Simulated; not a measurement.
Theory: DFT PBE, scalar-relativistic, plane waves, PAW. Settings: cutoff 420 eV, Γ-centred meshes spaced at most about 0.3 Å⁻¹ (2π included), Gaussian smearing. No spin polarisation in the final relaxations.

All energies are static (0 K, no zero-point motion). All come from trial cells, and lower structures may exist.

Problem. Order these relaxed structures of ZnO by energy, lowest first, with the energy over the lowest of them.
A.

```xyz
8
Lattice="-3.2313 3.2313 2.6431 3.2313 -3.2313 2.6431 3.2313 3.2313 -2.6431" Properties=species:S:1:pos:R:3 pbc="T T T"
Zn    2.2567   -0.9746    2.9668
Zn    0.9746    4.2058    0.3238
Zn    0.9746    2.2567    2.9668
Zn    2.2567    0.9746    0.3238
O     0.9723    2.2590   -0.3217
O     2.2590    0.9723    2.3213
O    -0.9723    2.2590    2.3213
O     4.2036    0.9723   -0.3217
```

B.

```xyz
8
Lattice="-3.4173 3.4173 2.2628 3.4173 -3.4173 2.2628 3.4173 3.4173 -2.2628" Properties=species:S:1:pos:R:3 pbc="T T T"
Zn   -1.0269    2.3904    2.2628
Zn    4.4442    1.0269    0.0000
Zn    1.0269    2.3904    0.0000
Zn    2.3904    1.0269    2.2628
O     1.0145    2.4028    2.2628
O     2.4028    1.0145    0.0000
O     2.4028   -1.0145    2.2628
O     1.0145    4.4318    0.0000
```

C.

```xyz
12
Lattice="5.1783 0.0000 0.0000 -2.5891 4.4845 0.0000 0.0000 0.0000 9.8193" Properties=species:S:1:pos:R:3 pbc="T T T"
Zn    2.9830    1.7222    0.8183
Zn    2.1953    1.7222    4.0914
Zn    0.0000    3.4445    2.4548
Zn    2.5891    1.0400    7.3645
Zn   -0.3939    2.7623    5.7279
Zn    0.3939    2.7623    9.0010
O     2.5891    0.8860    2.4548
O    -0.5272    2.6853    0.8183
O     0.5272    2.6853    4.0914
O     3.1164    1.7992    5.7279
O     2.0619    1.7992    9.0010
O     0.0000    3.5985    7.3645
```

D.

```xyz
12
Lattice="3.3500 0.0000 0.0000 0.0000 10.1517 0.0000 0.0000 0.0000 4.7518" Properties=species:S:1:pos:R:3 pbc="T T T"
Zn    1.6750    8.6438    0.5108
Zn    1.6750    1.5079    0.5108
Zn    0.0000    0.0000    2.9048
Zn    1.6750    5.0758    1.8470
Zn    0.0000    3.5680    4.2411
Zn    0.0000    6.5837    4.2411
O     1.6750    0.0000    1.7788
O     0.0000    8.6091    4.1434
O     0.0000    1.5426    4.1434
O     1.6750    3.5332    0.6084
O     1.6750    6.6185    0.6084
O     0.0000    5.0758    2.9731
```

Solution. A (0 meV/atom), D (19 meV/atom), B (67 meV/atom), C (215 meV/atom). Forms: A I4cm; D Pmmn; B I4/mcm; C P6_122. Counting O atoms around Zn (those within 1.25 times the shortest such distance or 1.15 times the sum of covalent radii; a plus sign parts nearer from farther groups): A has Zn 4; D has Zn 4; B has Zn 3+2; C has Zn 3.

Cells relaxed within their symmetry can be saddle points. The I4cm cell of ZnO came from shaking the I4/mcm one. The Pmmn cell of ZnO came from shaking the P6_122 one. The part of the Crystallography Open Database at hand lists ZnO in space groups No. 186, 216, 225; no cell shown has one of them. Some structure types and database cells were kept out of the candidates from the start, so a known form may be missing.

Time and hardware: 4 of the runs behind this (PBE cell relaxation; inputs of 8 to 12 atoms) needed 1.7 to 3.7 min of wall time each, on one thread of Arm Neoverse V2 or Intel Xeon Platinum 8259CL (Skylake/Cascade Lake). Launch command: `dft run input.yaml --threads 1 --pin off --max-ram 2560MiB --backend cpu --events-out ev --progress --plain --runs-dir out`. The hosts were shared with other jobs. The program was a development build.
